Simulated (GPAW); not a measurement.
Runs of GPAW 26.7.0 on CrN. Symmetry: Pm-3m, No. 221, cubic system. Conventional cell: a = 2.606 Å, b = 2.606 Å, c = 2.606 Å, α = 90.00°, β = 90.00°, γ = 90.00°. Cr (site symmetry m-3m) is surrounded by 8 N at 2.26 Å. Around N (site symmetry m-3m) lie 8 Cr at 2.26 Å. The cell comes from a database or a generator and needn't be the stable form of this composition.

```tsv
U	start of the occupation matrix	cycles with the matrix held	symmetry	gap on the mesh (eV)	pressure (GPa)	moment (μB)
Cr d U = 8 eV	atoms	-	-	none	10.8	(a)
Cr d U = 8 eV	random	8	point_group=False	none	-38.7	0.61
Cr d U = 8 eV	random	13	point_group=False	none	-38.7	0.61
Cr d U = 1 eV	atoms	-	-	none	-50.2	1.29
Cr d U = 8 eV	random	15	point_group=False	none	-38.7	0.61
```

Alike in all rows: task single point from a typed occupation; level LDA+U; potentials or basis the program's PAW data sets (release 1.2.1) made for this functional, pw; spin collinear, ferromagnetic start; cell as given; k mesh 7 × 7 × 7; cutoff (eV) 600; smearing gaussian 0.05 eV.

**Question.** Fill in the values left out.

**Answer.** (a) 3.17.

Caveats: the cutoff is short for stress and forces, so pressures can be off by a GPa or more; a cell with one magnetic atom can't hold antiferromagnetic order, which such compounds often take; the pressure on the cell as given is tens of GPa (some runs); the occupation matrix was held by a function in the script for the first cycles and then freed (some runs); the end state hangs on it (some runs).

A gap of «none» marks a metal or a gap under the smearing width.

Runs at the PBE level aren't shown here.

Timing: 5 timed runs behind this (inputs of 2 atoms) took 13 s to 3.9 min of wall time each (median 2.6 min), on one thread of Intel Xeon at 2.7 GHz. The hosts were shared with other jobs, which can slow a run.
